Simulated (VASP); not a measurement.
NbN, 12 atoms in the cell. The cell holds a slab with vacuum, 12 atoms: a = 3.080 Å, b = 3.080 Å, c = 24.889 Å, α = 90.00°, β = 90.00°, γ = 90.00°. The cell was built by a generator and needn't be a form met in nature.

* Program: VASP 6.6.1
* Task: relaxation of the atoms
* Functional: LDA
* Potentials or basis: VASP PAW LDA potentials, release 64 (Nb_sv, N)
* Cutoff: 520 eV
* k mesh: 13 × 13 × 1
* Occupations: methfessel-paxton, width 0.1 eV
* Spin: no spin polarisation
* Dipole correction: yes
* Further INCAR settings: ALGO = Normal; EDIFF = 1e-07; IBRION = 2; EDIFFG = -0.01; NSW = 90

Potentials or basis: VASP PAW LDA potentials, release 64 (Nb_sv, N).

The run is started by

```bash
$ cat potpaw_LDA.64/Nb_sv/POTCAR potpaw_LDA.64/N/POTCAR > POTCAR
$ mpirun -np 4 vasp_std > vasp.out
```

Hardware: 4 MPI ranks on Intel(R) Xeon(R) 6975P-C (Granite Rapids), on a shared host.

**Question.** Estimate the wall time of this run.

**Answer.** Wall time 20 min on 4 MPI ranks on Intel(R) Xeon(R) 6975P-C (Granite Rapids) (shared host), peak memory 0.46 GiB a rank. Counts: scf iterations 245, k points 28, ion steps 17.
